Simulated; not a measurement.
**Is this DySb structure stable?**

The cell was reached from a generator's guess, though it ends in a space group that the Crystallography Open Database lists for this formula.

Method: DFT PBE, scalar-relativistic, plane waves, PAW, and for the lanthanide a 4f-in-core norm-conserving potential. Settings of the last relaxation (2-atom cell): 630 eV, 16×16×16 k points, Gaussian smearing of 0.10 eV, no spin polarisation.

```cif
data_structure
_symmetry_space_group_name_H-M 'Fm-3m'
_symmetry_Int_Tables_number 225
_cell_length_a 6.1883
_cell_length_b 6.1883
_cell_length_c 6.1883
_cell_angle_alpha 90.000
_cell_angle_beta 90.000
_cell_angle_gamma 90.000
_cell_volume 236.98
loop_
_atom_site_label
_atom_site_type_symbol
_atom_site_symmetry_multiplicity
_atom_site_Wyckoff_symbol
_atom_site_fract_x
_atom_site_fract_y
_atom_site_fract_z
_atom_site_occupancy
Dy1 Dy 4 a 0.00000 0.00000 0.00000 1
Sb1 Sb 4 b 0.50000 0.00000 0.00000 1
```

The zero of energy is the elements' standard structures at the same level; no fitted shifts are applied.

Task: These tests were run: energy against the elements; random kick, then relaxation without symmetry; phonons at Γ. What do they show?

Result:

```
                                         test                        result
                  energy against the elements                 −1.15 eV/atom
random kick, then relaxation without symmetry                       returns
                                 phonons at Γ  lowest optical mode 139 cm⁻¹
```

It fails none of these tests. Other phases of the system weren't compared here, so this isn't yet thermodynamic stability. Phonons away from Γ weren't computed.

Spin–orbit coupling, which can matter for Sb, is left out. The kick test ran on a coarse mesh. The run for the phonons used a 16×16×16 k mesh and Fermi–Dirac smearing of 0.15 eV.

The lanthanide is trivalent by construction, without f bands, f moments or other valences. The reference runs of the other elements, and any phases without the lanthanide, used 420 eV, which shifts energies against them by under 10 meV/atom. The lanthanide's reference is the lowest of its hcp, dhcp and fcc cells.

Wall times, where recorded: PBE single point (2 atoms), 2 s; PBE cell relaxation (2 runs, 2 atoms), 6.4 to 63 s each; PBE phonon run, 3 min. They ran on one thread of Arm Neoverse V1. Launch command: `dft run input.yaml --threads 1 --pin off --max-ram 2560MiB --backend cpu --events-out ev --progress --plain --runs-dir out`. The times give a sense of scale, and aren't a controlled comparison. The hosts were shared, so the times are rough. The program was a development build.
